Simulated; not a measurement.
Below is a relaxed structure of Ba₂ZrO₄. The cell was reached from a generator's guess, though it ends in a space group that the part of the Crystallography Open Database at hand lists for this formula.

Level of theory: DFT PBE, scalar-relativistic, plane waves, PAW. Cutoff 420 eV, Γ-centred mesh, Gaussian smearing, no spin polarisation.

```cif
data_structure
_symmetry_space_group_name_H-M 'P 1'
_symmetry_Int_Tables_number 1
_cell_length_a 7.3861
_cell_length_b 7.3861
_cell_length_c 7.3861
_cell_angle_alpha 146.789
_cell_angle_beta 146.789
_cell_angle_gamma 47.677
_cell_volume 120.41
loop_
_atom_site_label
_atom_site_type_symbol
_atom_site_fract_x
_atom_site_fract_y
_atom_site_fract_z
_atom_site_occupancy
Ba1 Ba 0.35269 0.35269 0.00000 1
Ba2 Ba 0.64731 0.64731 0.00000 1
Zr1 Zr 0.00000 0.00000 0.00000 1
O1 O 0.50000 0.00000 0.50000 1
O2 O 0.00000 0.50000 0.50000 1
O3 O 0.84245 0.84245 0.00000 1
O4 O 0.15755 0.15755 0.00000 1
```

Formation energies are uncorrected and refer to the elements' standard structures at the same level (O₂ as a molecule).

(1) What space group does it have?

(2) What is its formation energy per atom?

(3) Is it a metal?

Answers

(1) I4/mmm (No. 139), the K2NiF4 type. Conventional cell: a = 4.222 Å, c = 13.512 Å. Ba is surrounded by 1 O at 2.64 Å, 8 O at 2.90–2.99 Å and 4 Zr at 3.59 Å; Zr is surrounded by 6 O at 2.11–2.13 Å and 8 Ba at 3.59 Å; O on a site of symmetry mmm is surrounded by 2 Zr at 2.11 Å and 4 Ba at 2.90 Å; O on a site of symmetry 4mm is surrounded by 1 Zr at 2.13 Å, 1 Ba at 2.64 Å, 4 Ba at 2.99 Å and 4 O at 3.00 Å.

(2) −3.089 eV/atom. A negative formation energy is needed for stability but isn't enough: competing phases decide.

(3) No, the gap on the 8×8×8 mesh is 3.08 eV.

The last run used an 8×8×8 mesh for its 7-atom cell and Gaussian smearing of 0.02 eV. Kohn–Sham gaps at this level usually fall short of measured ones. A later test with randomly moved atoms came back to the same energy, though modes that don't fit the test's cell weren't probed.

Of two of the runs behind this (PBE cell relaxation; inputs of 7 atoms), the shorter took 33 s of wall time and the longer 1.7 min, on one thread of Intel Xeon Platinum 8259CL (Skylake/Cascade Lake). Launch command: `dft run input.yaml --threads 1 --pin off --max-ram 2560MiB --backend cpu --events-out ev --progress --plain --runs-dir out`. The hosts were shared with other jobs. The program was a development build.
